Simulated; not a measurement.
Input

```yaml
crystal:
  lattice:
    - [0.0, 2.239480018, 2.239480018]
    - [2.239480018, 0.0, 2.239480018]
    - [2.239480018, 2.239480018, 0.0]
  atoms:
    - { symbol: Hf, position: [0.0, 0.0, 0.0] }
hamiltonian:
  xc: r2scan
  pseudopotentials:
    kind: paw_fr
    paw:
      Hf: "pseudopotentials/Hf.paw"
basis:
  ecutwfc: 500
  fft_grid_basis: typed
kpoints:
  mp_grid: { grid: [12, 12, 12], shift: [0, 0, 0] }
magnetization:
  noncollinear: true
  spin_orbit: true
scf:
  occupations: { method: fermi_dirac, width: 0.1 }
output:
  write_density: true
  write_potential: true
  elf: true
  volumetric_format: npy
```

and its output:

```
Engine: dft, x86_64-unknown-linux-gnu
Pseudopotentials: kind: paw_fr
Pseudopotential: Hf, paw_fr, valence charge 26, recommended cutoff 500 eV (meta_gga) 
Functional definition: r2SCAN
  parameter k0 = 0.174
  parameter k1 = 0.065
  parameter a1 = 4.9479
  exchange = r2scan_x(k0 = k0, k1 = k1, a1 = a1)
  correlation = r2scan_c
non-collinear run that drives no moment, with spin-orbit: no starting moment large enough to seed its density (crystal.atoms[].spin), no starting occupations that ask for one, no magnetisation constraint and no magnetic field, so the semilocal B_xc is pinned to zero
Crystal: 1 atoms, lattice volume = 22.463 Å³
Basis set: ecut = 500 eV, 537 PW (Γ), exchange–correlation on 96×96×96 points (64 copies of the dense FFT grid, shifted against one another)
Bands: 34, of which v1, the nominal top of the filled ones, is band 26 counted from 1 (25 counted from 0)
Symmetry: 48 space group operations + 48 with time reversal
Magnetic group: BNS 225.117 (UNI 1619), of the structure as read, at distance tolerance 2.8e-5 Å
k-points: 72 of 1728
Projection manifold: j_resolved (fully-relativistic pseudo-atomic orbitals)
Non-local potential: Hf, projectors of the file, l = 0: 3, l = 1: 4, l = 2: 4, l = 3: 6
PAW form: soft (Blöchl's): semilocal exchange-correlation on the pseudo side does not see the compensation charge
PAW frozen core: Hf, regenerated for the run's functional (the file was generated under x = pbe(κ = 0.804, μ = 0.2195149727645171), c = pbe(β = 0.06672455060314922))
PAW one-centre angular grid: Hf, 974 points (default); XC on 224 Gauss nodes
Initial density: superposition of atomic densities (chi_scale 0.1, normalization cell)
Initial wavefunctions: pseudopotential atomic-orbital guess
Functional: x = r2scan, c = r2scan; τ floored in thin density (d = 2e-4 eV/Å³)
iter 1 solved again at ethr=9.05e-4 eV; its pass at ethr=3.10e-3 eV (dr2=2.35e-1 eV) is discarded
SCF iter   1: F=—  HF=-15707.442854 eV  |F-HF|=—  |Δ(HF+E_count)|=         —  Δρ=3.09e-2  dr2=2.38e-1  dr2_τ=5.89e-3  dr2_m=0.00e0 (ungated)  ethr=9.05e-4  |M|=0.00e0 ∫|m|=0.00e0 μB  |m|>n=0.0e0 m-floor=0.0e0 τ_xc=0.0e0  β_m=0.30  ⟨swp⟩=1.1  Hψ=6703  notcnv=0
SCF iter   2: F=—  HF=-15707.486111 eV  |F-HF|=—  |Δ(HF+E_count)|=   4.33e-2  Δρ=2.62e-2  dr2=1.73e-1  dr2_τ=5.40e-4  dr2_m=0.00e0 (ungated)  ethr=9.05e-4  |M|=0.00e0 ∫|m|=0.00e0 μB  |m|>n=0.0e0 m-floor=0.0e0 τ_xc=0.0e0  β_m=0.52  ⟨swp⟩=2.0  Hψ=1479  notcnv=0
SCF iter   3: F=—  HF=-15707.470147 eV  |F-HF|=—  |Δ(HF+E_count)|=   1.60e-2  Δρ=6.44e-3  dr2=4.98e-3  dr2_τ=5.86e-4  dr2_m=0.00e0 (ungated)  ethr=6.64e-4  |M|=0.00e0 ∫|m|=0.00e0 μB  |m|>n=0.0e0 m-floor=0.0e0 τ_xc=0.0e0  β_m=0.57  ⟨swp⟩=2.0  Hψ=2389  notcnv=0
SCF iter   4: F=—  HF=-15707.469685 eV  |F-HF|=—  |Δ(HF+E_count)|=   4.62e-4  Δρ=1.78e-3  dr2=2.45e-4  dr2_τ=2.95e-5  dr2_m=0.00e0 (ungated)  ethr=1.92e-5  |M|=0.00e0 ∫|m|=0.00e0 μB  |m|>n=0.0e0 m-floor=0.0e0 τ_xc=0.0e0  β_m=0.68  ⟨swp⟩=2.0  Hψ=2095  notcnv=0
SCF iter   5: F=—  HF=-15707.470197 eV  |F-HF|=—  |Δ(HF+E_count)|=   5.11e-4  Δρ=1.03e-3  dr2=1.49e-4  dr2_τ=1.87e-6  dr2_m=0.00e0 (ungated)  ethr=9.42e-7  |M|=0.00e0 ∫|m|=0.00e0 μB  |m|>n=0.0e0 m-floor=0.0e0 τ_xc=0.0e0  β_m=0.73  ⟨swp⟩=2.0  Hψ=2180  notcnv=0
SCF iter   6: F=—  HF=-15707.470375 eV  |F-HF|=—  |Δ(HF+E_count)|=   1.78e-4  Δρ=5.19e-4  dr2=3.33e-5  dr2_τ=6.19e-7  dr2_m=0.00e0 (ungated)  ethr=5.73e-7  |M|=0.00e0 ∫|m|=0.00e0 μB  |m|>n=0.0e0 m-floor=0.0e0 τ_xc=0.0e0  β_m=0.87  ⟨swp⟩=2.0  Hψ=2132  notcnv=0
SCF iter   7: F=—  HF=-15707.470418 eV  |F-HF|=—  |Δ(HF+E_count)|=   4.31e-5  Δρ=4.69e-5  dr2=3.52e-7  dr2_τ=9.96e-9  dr2_m=0.00e0 (ungated)  ethr=1.28e-7  |M|=0.00e0 ∫|m|=0.00e0 μB  |m|>n=0.0e0 m-floor=0.0e0 τ_xc=0.0e0  β_m=0.86  ⟨swp⟩=2.0  Hψ=2090  notcnv=0
SCF iter   8: F=-15707.470418 eV  HF=-15707.470418 eV  |F-HF|=6.66e-10  |Δ(HF+E_count)|=   2.44e-7  Δρ=2.40e-6  dr2=8.24e-10  dr2_τ=7.22e-11  dr2_m=0.00e0 (ungated)  ethr=3.85e-10  |M|=0.00e0 ∫|m|=0.00e0 μB  |m|>n=0.0e0 m-floor=0.0e0 τ_xc=0.0e0  ⟨swp⟩=4.0  Hψ=4157  notcnv=0
SCF 1 converged in 8 iterations: F = -15707.470418 eV  dr2 = 8.24e-10
SCF converged after 8 iterations
Magnetization: |M| = 0.0000 μB,  M = (+0.0000, +0.0000, +0.0000) μB
Absolute magnetization: 0.0000 μB (∫|m|)
  site 0: m = (+0.0000, +0.0000, +0.0000) μB, |m| = 0.0000 μB  (R = 1.31 Å)
Free energy (F): -15707.470418 eV
Harris-Foulkes:  -15707.470418 eV  (|F-HF|=6.66e-10)
Internal energy: -15707.424741 eV  (E = F + TS)
E sigma→0 (E₀):  -15707.447580 eV
Entropy (-TS):   -0.045677 eV (-45.677 meV/atom)
Fermi energy:    19.522410 eV
--- Per-component energies (eV) ---
  E_band       = 17.795605
  E_kinetic    = 424.481482
  E_local      = -5081.968314  (includes V_loc(G=0)·N_el)
  E_nonlocal   = -1250.251087
  E_hartree    = 2391.369588
  E_xc         = -282.957358
  E_vxc        = -293.115313  (∫ρ·V_xc dr)
  E_paw        = -6926.257179  (= ΣΔE_a)
  E_vpaw       = 1421.404996  (= ΣTr[D̂ρ^β])
  E_aug_tail   = -0.000001  (compensation charges beyond the density's cutoff)
  E_vtau       = 14.503844  (kinetic-family band-sum trace: ∫τ·v_τ [+ j·A + Jᵃ·Aᵃ] dr)
  E_ewald      = -4982.159053
  E_core_change = 0.317183  (= ΣΔE_core)
  E_smearing   = -0.045677  (= −TS)
  E_closure    = 0.000000  (closes the sum)
  Σ components = -15707.470418   (vs F -15707.470418, Δ=0.00e0)
--- Band table (eV; the first three rows and the last of 72) ---
  k-point 0: bands = ["-43.8304", "-43.8304", "-17.2235", "-17.2235", "-9.3184", "-9.3184", "-9.3184", "-9.3184", "6.8193", "6.8193", "6.8193", "6.8193", "6.8229", "6.8229", "8.5413", "8.5413", "8.5585", "8.5585", "8.5948", "8.5948", "8.5948", "8.5948", "11.9949", "11.9949", "20.9829", "20.9829", "20.9829", "20.9829", "21.3231", "21.3231", "24.1374", "24.1374", "24.1374", "24.1374"]
  k-point 1: bands = ["-43.8259", "-43.8259", "-17.2385", "-17.2385", "-9.3707", "-9.3707", "-9.3274", "-9.3274", "6.8192", "6.8192", "6.8194", "6.8194", "6.8229", "6.8229", "8.5428", "8.5428", "8.5593", "8.5593", "8.5926", "8.5926", "8.5933", "8.5933", "12.2448", "12.2448", "20.7933", "20.7933", "21.0855", "21.0855", "21.3840", "21.3840", "23.9863", "23.9863", "24.0311", "24.0311"]
  k-point 2: bands = ["-43.8137", "-43.8137", "-17.2797", "-17.2797", "-9.5103", "-9.5103", "-9.3518", "-9.3518", "6.8187", "6.8187", "6.8195", "6.8195", "6.8231", "6.8231", "8.5459", "8.5459", "8.5625", "8.5625", "8.5871", "8.5871", "8.5902", "8.5902", "12.9474", "12.9474", "20.2325", "20.2325", "21.2792", "21.2792", "21.6429", "21.6429", "23.7415", "23.7415", "23.9150", "23.9150"]
  k-point 71: bands = ["-43.7411", "-43.7411", "-17.5128", "-17.5128", "-9.9823", "-9.9823", "-9.7905", "-9.7905", "6.8186", "6.8186", "6.8199", "6.8199", "6.8244", "6.8244", "8.5615", "8.5615", "8.5629", "8.5629", "8.5783", "8.5783", "8.5823", "8.5823", "17.6657", "17.6657", "18.9349", "18.9349", "19.2174", "19.2174", "22.3473", "22.3473", "26.7646", "26.7646", "29.0282", "29.0282"]
```

Launched by

```sh
dft run input.yaml --threads 1 --pin off --max-ram 3584MiB --backend cpu --events-out ev --progress --plain --runs-dir out
```

On 1 thread of Intel(R) Xeon(R) Platinum 8259CL CPU @ 2.50GHz (Skylake/Cascade Lake) (shared host) this took about 34 s of wall time and 34 s of CPU time.
